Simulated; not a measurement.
A C vacancy in 4H-SiC, 255 atoms, charge −2 (h site)

All numbers come from an electronic-structure code (PAW, plane waves, no spin–orbit coupling) at the single k point (¼, ¼, ¼) without its symmetry partners. The atoms were relaxed with PBEsol in a fixed cell; other functionals are single points on those atoms unless said otherwise. The valence top and gap of the host come from its small cell on a dense mesh, with the band extrema sought between the mesh points, lined up by the mean potential, PBEsol gap 2.12 eV, HSE06 gap 3.14 eV. The charge correction uses an assumed dielectric constant of 9.7.

Cell: a = 12.312 Å, b = 10.663 Å, c = 20.152 Å, α = 90.00°, β = 90.00°, γ = 90.00°.

Nearest atoms after relaxation, from the placed atom (for vacancies from the middle of the vacant sites): Si at 1.30 Å, Si at 1.84 Å, Si at 1.85 Å, Si at 1.86 Å, C at 2.97 Å, C at 2.97 Å, C at 3.00 Å, C at 3.00 Å.

Chemical potentials μ are those of reference phases of the elements at zero temperature by the same functional (the usual solids, diamond for C, grey Sn, and the molecules H2, N2, O2, F2, Cl2, Br2 and S8).

| functional | E(defect) − E(host) − Σ nμ + q·E_VBM (eV) | monopole (eV) | alignment (eV) | formation energy at E_F = VBM (eV) | moment (μB) | wall time, shared host |
| --- | --- | --- | --- | --- | --- | --- |
| PBEsol | 7.99 | 0.53 | -0.02 | 8.50 | 0 (no spin) | 41 s on NVIDIA GB300 (relaxation) |
| HSE06 | 9.93 | 0.53 | 0.00 | 10.46 | 0 (no spin) | 2.6 min on NVIDIA GB300 |

HSE06 one-electron levels near the gap (the ten most localised at most), from the host's valence top, not corrected for the charge's images:

```tsv
level (eV)	spin	filling	atoms sharing it	element of the atom with most weight
-0.26	both	2.00	118.3	spread
-0.21	both	2.00	84.9	spread
-0.12	both	2.00	108.0	spread
1.77	both	2.00	11.2	Si
1.81	both	2.00	11.9	Si
3.37	both	0.00	133.1	spread
```

All elements are taken at their own reference at once; growth conditions shift these energies, within the limits that competing phases set.

One k point and a cell of this size can leave errors of several tenths of an eV in such numbers.
